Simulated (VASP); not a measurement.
# PbS: G0W0 on PBE, bands on a path

PbS, Fm-3m (no. 225), 2 atoms in the cell. PBE, GW bands on a path; PAW potentials Pb_d_GW, S_GW (PBE set).

GW scheme: G0W0; Iterations: 1; Orbital cutoff (eV): 300; Response cutoff (eV): 160; Empty bands, in units of the plane waves under the response cutoff: 1; Frequency points: 96.

## Input

INCAR.step1:
```
SYSTEM = PbS
PREC = Accurate
ENCUT = 300
ISMEAR = 0
SIGMA = 0.05
LASPH = .True.
LREAL = .False.
GGA = PE
ALGO = Normal
EDIFF = 1E-8
NELM = 150
LWAVE = .True.
LCHARG = .False.
KPAR = 4
```

INCAR.step2, as INCAR.step1 but for:
```
- ALGO = Normal
- NELM = 150
+ ALGO = Exact
+ NELM = 1
+ ISTART = 1
+ NBANDS = 252
+ LOPTICS = .True.
```

INCAR.step3:
```
SYSTEM = PbS
PREC = Accurate
ENCUT = 300
ISMEAR = 0
SIGMA = 0.05
LASPH = .True.
LREAL = .False.
GGA = PE
ALGO = EVGW0
NBANDS = 252
NBANDSGW = 19
ENCUTGW = 160
NOMEGA = 96
PRECFOCK = Fast
ISTART = 1
LWAVE = .False.
LCHARG = .False.
NELMGW = 1
OMEGAMAX = 20
KPAR = 4
```

KPOINTS:
```
k-points
0
Gamma
  4 4 4
```

KPOINTS_OPT:
```
path GXWKGLUWLK,UX
12
line-mode
reciprocal
 0.0000000000  0.0000000000  0.0000000000  G
 0.5000000000  0.0000000000  0.5000000000  X

 0.5000000000  0.0000000000  0.5000000000  X
 0.5000000000  0.2500000000  0.7500000000  W

 0.5000000000  0.2500000000  0.7500000000  W
 0.3750000000  0.3750000000  0.7500000000  K

 0.3750000000  0.3750000000  0.7500000000  K
 0.0000000000  0.0000000000  0.0000000000  G

 0.0000000000  0.0000000000  0.0000000000  G
 0.5000000000  0.5000000000  0.5000000000  L

 0.5000000000  0.5000000000  0.5000000000  L
 0.6250000000  0.2500000000  0.6250000000  U

 0.6250000000  0.2500000000  0.6250000000  U
 0.5000000000  0.2500000000  0.7500000000  W

 0.5000000000  0.2500000000  0.7500000000  W
 0.5000000000  0.5000000000  0.5000000000  L

 0.5000000000  0.5000000000  0.5000000000  L
 0.3750000000  0.3750000000  0.7500000000  K

 0.6250000000  0.2500000000  0.6250000000  U
 0.5000000000  0.0000000000  0.5000000000  X
```

POSCAR:
```
PbS
1.0
    0.0000000000      2.9657500000      2.9657500000
    2.9657500000      0.0000000000      2.9657500000
    2.9657500000      2.9657500000      0.0000000000
Pb S
1 1
Direct
    0.0000000000      0.0000000000      0.0000000000
    0.5000000000      0.5000000000      0.5000000000
```

Commands (each step's output is kept before the next begins):
```
cat potpaw_PBE.64/Pb_d_GW/POTCAR potpaw_PBE.64/S_GW/POTCAR > POTCAR
cp INCAR.step1 INCAR
mpirun -np 4 vasp_std > vasp.out
rm KPOINTS_OPT
cp INCAR.step2 INCAR
mpirun -np 4 vasp_std > vasp.out
cp INCAR.step3 INCAR
mpirun -np 4 vasp_std > vasp.out
```

## Result

- Quasiparticle gap on the path (eV): 0.68
- Starting gap on the path (eV): 0.36
- Direct quasiparticle gap on the path (eV): 0.68
- Direct starting gap on the path (eV): 0.36
- Correction of the gap between the band edges on the mesh (eV): 0.32
- Shift of the valence top (eV): -0.76
- Shift of the conduction bottom (eV): -0.44

Band edges at the points of the path that lie on the mesh, from the valence top (eV):

| point | highest filled, start | highest filled, quasiparticle | lowest empty, start | lowest empty, quasiparticle |
|---|---|---|---|---|
| G | -2.17 | -1.94 | 5.21 | 5.43 |
| X | -3.44 | -3.27 | 3.87 | 4.08 |
| W | -1.03 | -0.92 | 2.19 | 2.47 |
| L | 0.00 | 0.00 | 0.36 | 0.68 |

The bands on the path are those of PBE moved by quasiparticle shifts. At path points that lie on the mesh the shifts are the computed ones, and between them they are interpolated.

Limits: spin-orbit coupling is left out, which can change the gap by several tenths of an eV or more with Pb.

VASP 6.6.1 took 70 s on 4 cores (Intel Xeon 6975P-C (Granite Rapids)), a shared host.
